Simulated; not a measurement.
A trial structure of Mg5Te2 was built thus: random cell by space group and Wyckoff sites (R-3m, No. 166). Lengths were set from tabulated atomic sizes, so they are only a guess.

```yaml
crystal:
  lattice:
    - [3.25782, 1.88090, 4.72118]
    - [-3.25782, 1.88090, 4.72118]
    - [0.00000, -3.76181, 4.72118]
  atoms:
    - { symbol: Mg, position: [0.25485, 0.25485, 0.25485] }
    - { symbol: Mg, position: [0.74515, 0.74515, 0.74515] }
    - { symbol: Mg, position: [0.50000, 0.50000, 0.00000] }
    - { symbol: Mg, position: [0.00000, 0.50000, 0.50000] }
    - { symbol: Mg, position: [0.50000, 0.00000, 0.50000] }
    - { symbol: Te, position: [0.00000, 0.00000, 0.00000] }
    - { symbol: Te, position: [0.50000, 0.50000, 0.50000] }
```

Method: DFT PBE, scalar-relativistic, plane waves, PAW. Cutoff 420 eV, Gaussian smearing, Γ-centred meshes. Cell and atoms relax first on a coarse mesh, the cell is then made exact in the group found at 0.06 to 0.08 Å, and last on a converged mesh; the steps can't lower the symmetry of their start. No spin polarisation.

A guess keeps its type if space group and coordination stay and the shape of the cell changes little (axis ratios within about 15 %, angles within 6°); the volume may change.

Problem. Does it keep its structure type, or change into something else?

Solution. It doesn't keep its type. The symmetry stays R-3m (No. 166). The volume per atom grows by 3.6 %, from 24.8 to 25.7 Å³. The shortest distance goes from 2.18 Å (Mg–Mg) to 2.88 Å (Mg–Te). The ratio c/a of the conventional cell changes by a factor of 1.21. Counting neighbours within 15 % of an atom's shortest distance, the start has Mg 2/3, Te 6/8 and the end Mg 4/10, Te 8/12. In detail, at the end Mg on a site of symmetry 3m is surrounded by 1 Te at 2.88 Å, 3 Mg at 3.10 Å, 3 Te at 3.58 Å and 3 Mg at 3.59 Å; around Mg on a site of symmetry 2/m lie 4 Te at 3.10–3.24 Å and 6 Mg at 3.10 Å; Te on its first site is surrounded by 2 Mg at 2.88 Å and 6 Mg at 3.10 Å; 1 more site not described.

```yaml
crystal:
  lattice:
    - [3.09679, 1.78794, 5.41399]
    - [-3.09679, 1.78794, 5.41399]
    - [0.00000, -3.57587, 5.41399]
  atoms:
    - { symbol: Mg, position: [0.17741, 0.17741, 0.17741] }
    - { symbol: Mg, position: [0.82259, 0.82259, 0.82259] }
    - { symbol: Mg, position: [0.50000, 0.50000, 0.00000] }
    - { symbol: Mg, position: [0.00000, 0.50000, 0.50000] }
    - { symbol: Mg, position: [0.50000, 0.00000, 0.50000] }
    - { symbol: Te, position: [0.00000, 0.00000, 0.00000] }
    - { symbol: Te, position: [0.50000, 0.50000, 0.50000] }
```

Formation energies are uncorrected and refer to the elements' standard structures at the same level.

Problem. At what energy does it end?

Solution. −0.22 eV/atom.

The last run used a 6×6×6 mesh for its 7-atom cell and Gaussian smearing of 0.10 eV. Spin–orbit coupling, which can matter for Te, is left out. The reference form of Te is held partly by dispersion forces, which this level lacks. Symmetry constrained the relaxation, so the result can be a saddle point. Another cell of the same search, in P-1, lies 90 meV/atom lower, so this cell isn't the stable form at this level.

In counts of neighbours, a slash parts the counts of unlike sites.

Run times: 3 of the runs behind this (PBE cell relaxation; inputs of 7 to 14 atoms) needed 33 s to 4.2 min of wall time each, on 1 to 4 threads of Intel Xeon at 2.7 GHz. Launch command of the longest: `dft run input.yaml --threads 4 --pin off --max-ram 10240MiB --backend cpu --events-out ev --progress --plain --runs-dir out`. The hosts were shared, so the times are rough. The program was a development build.
